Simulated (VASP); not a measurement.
GaAs:

```
Ga As
1.0
     5.45633    0.00000    0.00000
     0.00000    2.45426    2.07716
     0.00000   -2.45426    2.07716
Ga As
1 1
Direct
  0.00000 0.13801 0.13801
  0.00000 0.69430 0.69430
```

The cell was built by a generator and needn't be a form met in nature.

* Program: VASP 6.6.1
* Task: relaxation of cell and atoms
* Functional: PBE
* Dispersion: D3
* Potentials or basis: VASP PAW PBE potentials, release 64 (Ga_d, As)
* Cutoff: 600 eV
* k mesh: 5 × 8 × 8
* Occupations: fermi-dirac, width 0.05 eV
* Spin: no spin polarisation

At the start: pressure 37.7 GPa; volume 27.82 Å³/atom.

Task: Where does the relaxation end?

Result: Over 53 steps the energy falls by 1955.0 meV/atom and the volume is 31.68 Å³/atom (+13.9 %); space group Amm2 (No. 38, to 0.05 Å).

The path:
```
step  energy change (eV)  largest force (eV/Å)  pressure (GPa)  volume (Å³)
   1              0.0000               12.6077           37.66        55.63
   3             -0.8882                7.7245            2.88       111.82
   5             -1.3644                0.2337           -7.43       124.40
   7             -1.7707                1.8589           -3.70       116.97
   9              0.2121                6.6291           51.81        53.05
  11             -3.6067                1.9981            4.46        71.02
  13             -3.7123                0.0943            4.69        69.64
  15             -3.8348                0.1310           -1.91        77.21
  17             -3.8482                0.1016           -0.59        75.40
  19             -3.8641                0.3901           -0.29        73.81
  21             -3.8717                0.1393           -0.20        73.27
  23             -3.8745                0.1070            0.03        72.37
  25             -3.8811                0.1596           -0.75        71.50
  27             -3.8817                0.1773           -1.03        71.19
  29             -3.8874                0.1679           -1.01        70.00
  31             -3.9042                0.1243           -0.89        64.65
  33             -3.9085                0.1088           -0.01        62.91
  35             -3.9086                0.1099            0.12        62.79
  37             -3.9097                0.0067            0.01        62.94
  39             -3.9099                0.0016            0.05        63.01
  41             -3.9100                0.0010            0.01        63.06
  43             -3.9100                0.0012           -0.02        63.26
  45             -3.9100                0.0021           -0.09        63.41
  47             -3.9100                0.0024           -0.11        63.35
  49             -3.9100                0.0035           -0.12        63.39
  51             -3.9100                0.0035           -0.02        63.37
  53             -3.9100                0.0037            0.00        63.36
```

Final structure:
```cif
data_structure
_symmetry_space_group_name_H-M 'P 1'
_symmetry_Int_Tables_number 1
_cell_length_a 4.4103
_cell_length_b 4.0489
_cell_length_c 4.0489
_cell_angle_alpha 61.197
_cell_angle_beta 90.000
_cell_angle_gamma 90.000
_cell_volume 63.36
loop_
_atom_site_label
_atom_site_type_symbol
_atom_site_fract_x
_atom_site_fract_y
_atom_site_fract_z
_atom_site_occupancy
Ga1 Ga 0.00000 0.24808 0.24808 1
As1 As 0.00000 0.58422 0.58422 1
```

Cost: the PBE+D3 cell relaxation behind this (2 atoms in its input) took 9.8 min of wall time on one MPI rank of Intel Xeon 6975P-C (Granite Rapids). The command was `mpirun -np 1 vasp_std > vasp.out`. The host was shared with other jobs.
